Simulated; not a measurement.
**Calculated 17O NMR of the central transition for V2Pb3O8**

Cell: a COD entry, its atoms then relaxed with PBE in this cell.

```
CELL_PARAMETERS angstrom
2.99094 1.72682 6.82604
-2.99094 1.72682 6.82604
0.00000 -3.45364 6.82604
ATOMIC_POSITIONS crystal
V 0.40248 0.40248 0.40248
V 0.59752 0.59752 0.59752
Pb 0.00000 0.00000 0.00000
Pb 0.20563 0.20563 0.20563
Pb 0.79437 0.79437 0.79437
O 0.31884 0.31884 0.31884
O 0.68116 0.68116 0.68116
O 0.27025 0.27025 0.74788
O 0.74788 0.27025 0.27025
O 0.27025 0.74788 0.27025
O 0.72975 0.72975 0.25212
O 0.72975 0.25212 0.72975
O 0.25212 0.72975 0.72975
```

Atom numbers follow the list; atoms alike are taken as one site, whose name carries the number of the first.

Level of theory: DFT, r2SCAN, plane waves and PAW, scalar-relativistic, 500 eV cutoff, Γ-centred 5×5×5 k-points, Fermi–Dirac smearing 0.02 eV.

17O has I = 5/2 and Q = -25.58 mb (Pyykkö 2018); at 9.4 T its Larmor frequency is ν₀ = 54.3 MHz. Only the quadrupole interaction is simulated: positions count from each site's isotropic chemical shift, and J coupling is left out, as are shift anisotropy and dipolar coupling, which fast spinning averages.

Problem. Simulate the second-order pattern (fast magic-angle spinning, Gaussian broadening 0.04 kHz) of site O6 (1 V at 1.71 Å; also 1 Pb at 2.32 Å).

Solution. The calculation gives C_Q = -2.39 MHz and η = 0.00, so ν_Q = 0.359 MHz and the centre of gravity lies at -11.7 ppm (-0.634 kHz).

(offset (kHz), height): (-1.648, 0), (-1.599, 1), (-1.551, 4), (-1.502, 4), (-1.454, 4), (-1.405, 5), (-1.357, 5), (-1.308, 5), (-1.260, 5), (-1.211, 5), (-1.163, 5), (-1.114, 5), (-1.066, 6), (-1.017, 26), (-0.969, 77), (-0.920, 49), (-0.872, 39), (-0.823, 35), (-0.774, 33), (-0.726, 32), (-0.677, 31), (-0.629, 31), (-0.580, 31), (-0.532, 32), (-0.483, 34), (-0.435, 36), (-0.386, 40), (-0.338, 47), (-0.289, 64), (-0.241, 100), (-0.192, 16), (-0.144, 0)

An axis of threefold or higher order runs through O6, so V_zz lies along it and η is zero.

At this cell the r2SCAN pressure is -8 GPa, so with r2SCAN the cell would shrink if it were relaxed. The entry's cell may itself be off. The largest force is 0.4 eV/Å, so the atoms aren't at the calculated equilibrium and relaxing them would move these values. The database positions were far from equilibrium, so the relaxed structure may not be the compound's real one.

Hardware: 1 thread of Arm Neoverse V2 (aarch64; 8 cores open to the job, memory cap 2.5 GiB, no GPU), a shared host with a load of 0.2 a core. Wall time 57 s, CPU time 57 s, peak memory 1.6 GiB.
